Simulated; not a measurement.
Theory: DFT PBE, scalar-relativistic, plane waves, PAW. All cells share a 420 eV cutoff and Γ-centred k meshes spaced at most about 0.3 Å⁻¹ (about 0.25 or finer for metals, 2π included). No spin polarisation.

These are static total energies at zero pressure.

Two relaxed structures of Li3B2:

1. Space group I4/mmm (No. 139), tetragonal, a = 2.205 Å, c = 18.869 Å. Li on a site of symmetry 4/mmm has 4 Li at 2.21 Å and 8 B at 2.33 Å; Li on a site of symmetry 4mm is surrounded by 4 Li at 2.21 Å and 4 B at 2.26 Å; B is surrounded by 4 B at 2.21 Å and 8 Li at 2.26–2.33 Å.

2. Space group P6/mmm (No. 191), hexagonal, a = 5.009 Å, c = 3.115 Å. Li is surrounded by 2 B at 2.50 Å, 4 Li at 2.50 Å, 4 B at 2.95 Å and 2 Li at 3.11 Å; B on its first site is surrounded by 2 B at 1.56 Å and 12 Li at 2.95 Å; B on its second site has 2 B at 1.56 Å and 6 Li at 2.50 Å.

Problem. Which would you expect to be lower, and how large is the difference?

Solution. Cell 2 is lower, by 0.32 eV/atom. Cell 1 has space group I4/mmm (No. 139), 9.2 Å³/atom and no gap on its mesh; cell 2 has space group P6/mmm (No. 191), 13.5 Å³/atom and no gap. Counting B atoms around Li (those within 1.25 times the shortest such distance or 1.15 times the sum of covalent radii; a plus sign parts nearer from farther groups; the shortest distance is added where it is long for a bond; a slash parts the counts of unlike sites), cell 1 has Li 4/8 and cell 2 has Li 2+4 from 2.5 Å. Cell 2 holds B–B chains (shortest 1.56 Å); in cell 1 the shortest B–B distance is 2.21 Å, near bonding range too. The lower one is the more open, so pressure narrows the difference. Even the lower one lies +0.19 eV/atom against the reference forms of the elements (uncorrected), so neither is stable at this level. Origin: cell 1, invented, then shaken at random and relaxed again; cell 2, invented. The lowest form computed isn't among them: it has space group Cmmm (No. 65), 12.4 Å³/atom and lies 265 meV/atom below the best shown.

Cells relaxed within their symmetry can be saddle points. Some types were kept out of the candidates beforehand, so the set may lack a known form.
